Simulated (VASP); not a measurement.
## From VASP inputs to the unnamed code: CsI (zincblende)

INCAR

```
ENCUT = 600
GGA = PS
LASPH = .TRUE.
NSW = 40
SIGMA = 0.02
NELM = 120
IBRION = 2
ISIF = 3
NBANDS = 15
ISMEAR = -1
LREAL = .FALSE.
EDIFFG = -5E-3
PREC = Accurate
LWAVE = .FALSE.
LCHARG = .FALSE.
EDIFF = 1E-7
```

KPOINTS

```
KPOINTS created by Atomic Simulation Environment
0
Gamma
4 4 4
0 0 0
```

POSCAR

```
Cs I
 1.0000000000000000
     0.0000000000000000    4.3710249416795026    4.3710249416795026
     4.3710249416795026    0.0000000000000000    4.3710249416795026
     4.3710249416795026    4.3710249416795026    0.0000000000000000
 Cs  I
   1   1
Cartesian
 -0.0000000000000000  0.0000000000000000 -0.0000000000000000
  2.1855124708397513  2.1855124708397513  2.1855124708397513
```

VASP ran with the recommended PBE PAW datasets (16 valence electrons in the cell).

Translate these files to an unnamed-code input.



```yaml
crystal:
  lattice:
    - [0.0, 4.3710249417, 4.3710249417]
    - [4.3710249417, 0.0, 4.3710249417]
    - [4.3710249417, 4.3710249417, 0.0]
  atoms:
    - { symbol: Cs, position: [0.0, 0.0, 0.0] }
    - { symbol: I, position: [0.25, 0.25, 0.25] }
kpoints:
  mp_grid: { grid: [4, 4, 4] }
hamiltonian:
  xc: pbesol
scf:
  occupations: { method: fermi_dirac, width: 0.02 }
relax:
  f_tol: 0.005
  cell: {}
```

Other inputs would serve too.

|  | VASP | unnamed code |
| --- | --- | --- |
| relaxed cell vector lengths | 6.056, 6.056, 6.056 Å | 6.036, 6.036, 6.036 Å |
| relaxed cell volume | 157.03 Å³ | 155.47 Å³ |

The two codes use different PAW datasets and cutoffs. VASP's cell holds 16 valence electrons and the unnamed code's 26.

Time and hardware: the PBEsol relaxation behind this (2 atoms in its input) took 37 s on one MPI rank of Intel Xeon Platinum 8488C. Command: `mpirun -np 1 vasp_std`. The host was shared with other jobs.
